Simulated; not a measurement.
A crystal relaxed with r2SCAN+rVV10 in a PAW code has space group P4mm (No. 99) and a = 3.672 Å, c = 4.557 Å.

| atom | site | x | y | z |
| --- | --- | --- | --- | --- |
| Sn | 1a | 0.0000 | 0.0000 | 0.2519 |
| Ge | 1b | 0.5000 | 0.5000 | 0.7738 |
| Xx | 2c | 0.5000 | 0.0000 | 0.9872 |

r2SCAN gives an indirect gap of 0.74 eV, from M–Γ (0.75 of the way from M) to M; the least direct gap is 2.16 eV at M. The HSE06 gap is indirect, 1.06 eV (M–Γ (0.73 of the way from M) to M), below the direct gap of 2.52 eV at M. With PBE the valence top lies at M–Γ (0.75 of the way from M) and the conduction bottom at M, 0.55 eV higher; the smallest vertical gap, at M, is 1.83 eV. Meshes: r2SCAN 8×8×6, HSE06 6×6×4, PBE 8×8×6. r2SCAN's ε∞ is 7.8 along x and y, 6.3 along z.

**Question.** Which element is Xx?
A. Se
B. Te
C. O
D. S

**Answer.** C. Xx is O: a 4-atom cell of SnGeO₂ built on the litharge structure (relaxed group P4mm). Around Sn lie 4 O at 2.20 Å; around Ge lie 4 O at 2.08 Å; around O lie 2 Ge at 2.08 Å and 2 Sn at 2.20 Å.

Spin-unpolarised throughout. Whether this structure exists isn't addressed.

Spin-orbit coupling is left out, which matters wherever the heavy atoms make up the band edges.

Where an edge lies off the special points, it is a point of the mesh or the k point where a search put PBE's edge or least direct gap, reused for the other functionals, whose own edges may lie a little apart; PBE's own value is read along its path and can be a few hundredths of an eV high.

The meshes of the hybrids are coarse, so their gaps aren't converged to the digits shown.

Cost: 7 timed runs behind this (inputs of 4 atoms) took 5 to 72 s of wall time each (median 39 s), on 2 threads of AMD EPYC 7R13 (Zen 3), plus one NVIDIA H100 GPU for 2 of the runs. Among them: PBE band structure, 5 s on 2 threads; r2SCAN single point, 8 s on 2 threads; r2SCAN+rVV10 relaxation, 39 s on 2 threads; HSE06 single point, 57 s on one NVIDIA H100 GPU, with 2 threads. The times give a sense of scale, and aren't a controlled comparison. The hosts were shared with other jobs. The program was a development build.
